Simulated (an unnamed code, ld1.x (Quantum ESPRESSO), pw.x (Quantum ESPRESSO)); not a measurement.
From atom to crystal: RRKJ potential for manganese

```
Element                 : Mn (Z = 25)
Generator               : ld1.x (Quantum ESPRESSO) 7.5
Type                    : norm-conserving RRKJ (Kleinman–Bylander form)
Functional              : PBE
Relativity              : scalar-relativistic
Frozen core             : [Ar]
Valence charge          : 7
Reference configuration : 3d5 4s2 4p0
Partial waves           : 4p (bound, empty): rc 2.60 bohr; 3d (bound): rc 1.50 bohr; 4s (bound): rc 1.85 bohr
Local potential         : the s channel
Core correction         : a·sin(br)/r model core, default radius (core density twice the valence density)
rho0                    : 0.005
```

Crystal test: diamond Mn in pw.x 7.5, no spin, 9³ k-points, Fermi–Dirac smearing 0.01 Ry, cutoffs 135/540 Ry. The reference is all-electron LAPW (unnamed code) with the same functional, mesh and smearing; V0 and B0 come from Birch–Murnaghan fits to the pressures at five volumes. Errors are pseudo minus all-electron; Δ is the rms difference of the E(V) curves that follow from these fits, minima aligned, over ±6 % about the mean V0. Mesh and smearing are coarse, so the numbers serve the comparison and aren't converged zero-temperature values; the lattice is a test structure that the element need not adopt. Spin polarisation and strong correlation are left out, which matters for this element.

All-electron: a0 = 4.953 Å (V0 = 15.19 Å³/atom), B0 = 143.7 GPa.

Q: How far does the potential miss the all-electron equation of state?

A: mean pressure error (GPa): +8.30. The pressure does not cross zero within the volumes sampled, so no fit is given. The largest radius (2.60 bohr) exceeds half the bond length (2.03 bohr), so the spheres overlap, which is one possible source of error among others. This is a poor potential for the solid.

```tsv
V (Å³/atom)	P all-electron (GPa)	P pseudo (GPa)
14.429	8.26	17.87
14.808	3.88	12.78
15.188	0.04	8.28
15.568	-3.33	4.31
15.947	-6.29	0.81
```

Q: At the middle volume, how do free energy and pressure move when the wave cutoff is lowered (ecutrho kept at four times it)?

A:

| cutoff (Ry) | shift of F (meV/atom) | shift of P (GPa) |
| --- | --- | --- |
| 61 | +1651.2 | -128.39 |
| 81 | +26.9 | -0.86 |
| 108 | +5.6 | -0.51 |

The run at the middle volume (35 k-points, 11 iterations) took about 67 s on one core of a shared host (Neoverse-V1, 32 threads, 247 GiB, load 11).
